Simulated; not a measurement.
# Response of LiBr to small distortions

```
Li Br
1.0
     0.00000    2.75479    2.75479
     2.75479    0.00000    2.75479
     2.75479    2.75479    0.00000
Li Br
1 1
Direct
  0.00000 0.00000 0.00000
  0.50000 0.50000 0.50000
```

Atom numbers follow the list: Li1, Br2.

Conventional cell: a = 5.510 Å, b = 5.510 Å, c = 5.510 Å, α = 90.00°, β = 90.00°, γ = 90.00°. Li (atom 1) is surrounded by 6 Br at 2.75 Å. Around Br (atom 2) lie 6 Li at 2.75 Å.

The cell was built from the rocksalt type and relaxed in the same program, and has space group Fm-3m; it needn't be a known or the stable phase.

Level of theory: DFT, PBE, PAW with the program's default frozen-core files, scalar-relativistic.

Sampling and basis: a Γ-centred 12×12×12 k mesh, Fermi–Dirac smearing of 0.08 eV, cutoff 420 eV, no spin polarisation.

The unchanged cell is at 0.02 GPa, so energy changes include a term −P ΔV where the volume moves.

Semilocal functionals give too small gaps.

x, y and z are the Cartesian axes of the cell as listed; fractional coordinates follow a strain, and an engineering shear is twice the off-diagonal strain component.

Vzz stands for the principal value of largest size of the field-gradient tensor, whatever its axis.

With z strained by +1.5 % at fixed volume: energy change +0.5 meV/atom; stress change (xx, yy, zz, yz, xz, xy) 0.20, 0.20, -0.33, 0.00, 0.00, 0.00 GPa, compression positive; Vzz in 10²¹ V/m²: Li1 0 → 0.02 (η = 0.00), Br2 0 → -0.31 (η = 0.00); gap on the k mesh 4.91 → 4.88 eV.

With equal xy, yz and zx engineering shear strains of -4 %: energy change +5.9 meV/atom; stress change (xx, yy, zz, yz, xz, xy) 0.06, 0.06, 0.06, 0.72, 0.72, 0.72 GPa, compression positive; Vzz in 10²¹ V/m²: Li1 0 → 0.02 (η = 0.00), Br2 0 → -3.11 (η = 0.00); gap on the k mesh 4.91 → 4.67 eV.

With atom 2 (Br) moved by (0.0300, 0.0000, 0.0000) Å: energy change +0.1 meV/atom; stress change (xx, yy, zz, yz, xz, xy) 0.02, 0.00, 0.00, 0.00, 0.00, 0.00 GPa, compression positive; change of the force on Br2 (-0.014, 0.000, 0.000) eV/Å; Vzz in 10²¹ V/m²: Li1 0 → 0 (under 0.004), Br2 0 → -0.01 (η = 0.00); gap on the k mesh 4.91 → 4.91 eV.

Time and hardware: 4 timed runs behind this (inputs of 2 atoms) took 3.5 to 11 s of wall time each, on one thread (processor not recorded). The program was a development build.
